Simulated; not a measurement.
## A Ba vacancy and an O vacancy, 5.12 Å apart on the ideal sites in cubic perovskite BaZrO3, 38 atoms, charge 0

All numbers come from an electronic-structure code (PAW, plane waves, no spin–orbit coupling) at the single k point (¼, ¼, ¼) without its symmetry partners. The atoms were relaxed with PBEsol in a fixed cell; other functionals are single points on those atoms unless said otherwise. The valence top and gap of the host come from its small cell on a dense mesh, with the band extrema sought between the mesh points, lined up by the mean potential, PBEsol gap 3.17 eV, HSE06 gap 4.74 eV, r²SCAN gap 3.78 eV.

Cell: a = 8.362 Å, b = 8.362 Å, c = 8.362 Å, α = 90.00°, β = 90.00°, γ = 90.00°.

Nearest atoms after relaxation, from the placed atom (for vacancies from the middle of the vacant sites): Zr at 1.45 Å, O at 1.50 Å, O at 1.50 Å, Ba at 2.60 Å, O at 2.61 Å, O at 3.24 Å, O at 3.24 Å, Zr at 3.27 Å.

Chemical potentials μ are those of reference phases of the elements at zero temperature by the same functional (the usual solids, diamond for C, grey Sn, and the molecules H2, N2, O2, F2, Cl2, Br2 and S8).

```csv
functional,E(defect) − E(host) − Σ nμ + q·E_VBM (eV),monopole (eV),alignment (eV),formation energy at E_F = VBM (eV),moment (μB),"wall time, shared host"
PBEsol,9.26,0.00,0.00,9.26,0 (no spin),5.9 s on NVIDIA H100 (relaxation)
HSE06,9.32,0.00,0.00,9.32,0 (no spin),16 s on NVIDIA H100
r²SCAN,9.93,0.00,0.00,9.93,0 (no spin),23 s on 4 threads of EPYC 7R13
```

HSE06 one-electron levels near the gap (the ten most localised at most), from the host's valence top:

```csv
level (eV),spin,filling,atoms sharing it,element of the atom with most weight
4.15,both,0.00,9.9,Zr
```

r²SCAN one-electron levels near the gap (the ten most localised at most), from the host's valence top:

```
level (eV)  spin  filling  atoms sharing it  element of the atom with most weight
      3.17  both     0.00               9.9                                    Zr
```

All elements are taken at their own reference at once; growth conditions shift these energies, within the limits that competing phases set.

The ideal cubic host may itself distort, and that gain is in these energies.

One k point and a cell of this size can leave errors of several tenths of an eV in such numbers.
